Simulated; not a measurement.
**LuSi2Ru2: Lu vacancy**

Computed with a plane-wave PAW code (scalar-relativistic, PAW set soft_2): PBEsol, no spin polarisation, 420 eV cutoff, k-mesh 3×3×3.

The relaxed host crystal (no gap at this level of theory):

```cif
data_structure
_symmetry_space_group_name_H-M 'P 1'
_symmetry_Int_Tables_number 1
_cell_length_a 5.5251
_cell_length_b 5.5251
_cell_length_c 5.5251
_cell_angle_alpha 136.298
_cell_angle_beta 136.298
_cell_angle_gamma 63.520
_cell_volume 79.46
loop_
_atom_site_label
_atom_site_type_symbol
_atom_site_fract_x
_atom_site_fract_y
_atom_site_fract_z
_atom_site_occupancy
Lu1 Lu 0.00000 0.00000 0.00000 1
Ru1 Ru 0.75000 0.25000 0.50000 1
Ru2 Ru 0.25000 0.75000 0.50000 1
Si1 Si 0.37047 0.37047 0.00000 1
Si2 Si 0.62953 0.62953 0.00000 1
```

Supercell of 25 atoms, rows of the matrix [[-1,0,-2],[0,-2,-1],[-1,1,1]] times the cell vectors; Lu vacancy at (0.000, 0.000, 0.000) in fractions of the cell above. Atoms are relaxed at the host's cell. The cell loses 1 of its 5 Lu, so this is a heavily defective crystal.

Distances from the empty Lu site (Å), by shell of the perfect crystal:

| shell | perfect crystal | relaxed, charge 0 |
| --- | --- | --- |
| 8 Ru | 3.12 | 3.13 |
| 8 Si | 3.15 | 3.15 |

```csv
charge,gap of the cell on the mesh (eV)
0,0.00
```

Formation energy of the neutral defect: 4.98 eV, taking atoms from and to the elements' standard states (no corrections for gases), so it belongs to those chemical potentials alone.

Relaxed cell at charge 0:

```
LuSi2Ru2 V_Lu charge 0
1.0
    -2.0564   -6.1692    4.6977
    -6.1692    2.0564   -4.6977
     6.1692   -2.0564   -4.6977
Lu Ru Si
4 10 10
Direct
  0.4001 0.7999 0.6003
  0.5996 0.1997 0.3999
  0.1999 0.4001 0.7997
  0.0004 0.0003 0.0001
  0.5016 0.2491 0.7485
  0.0984 0.4469 0.1474
  0.3000 0.8500 0.9500
  0.9005 0.0515 0.3531
  0.6995 0.6526 0.5509
  0.6995 0.1485 0.0469
  0.3000 0.3500 0.4500
  0.5016 0.7531 0.2526
  0.0984 0.9509 0.6515
  0.9005 0.5474 0.8491
  0.8000 0.2291 0.8291
  0.4004 0.4311 0.2291
  0.6020 0.8307 0.0311
  0.1996 0.0287 0.4307
  0.9980 0.6291 0.6287
  0.8000 0.9709 0.5709
  0.4004 0.1713 0.9693
  0.6020 0.5709 0.7713
  0.1996 0.7689 0.1709
  0.9980 0.3693 0.3689
```

Caveats: small supercell, so energies and levels can be off by tenths of an eV; the atoms kept the symmetry of the start, so a distorted state could lie lower.

Wall time of the runs, where recorded: PBEsol single point (25 atoms), 4 s; PBEsol relaxation (24 atoms), 14 s; PBEsol cell relaxation (5 atoms), 23 s. They ran on 8 threads of Intel Xeon Platinum 8488C (Sapphire Rapids). Launch command: `dft run input.yaml --threads 8 --pin off --max-ram 14336MiB --backend cpu --events-out ev --progress --plain --runs-dir out`. Each time covers all that its run computed. The machines were shared, so the times are rough. The program was a development build.
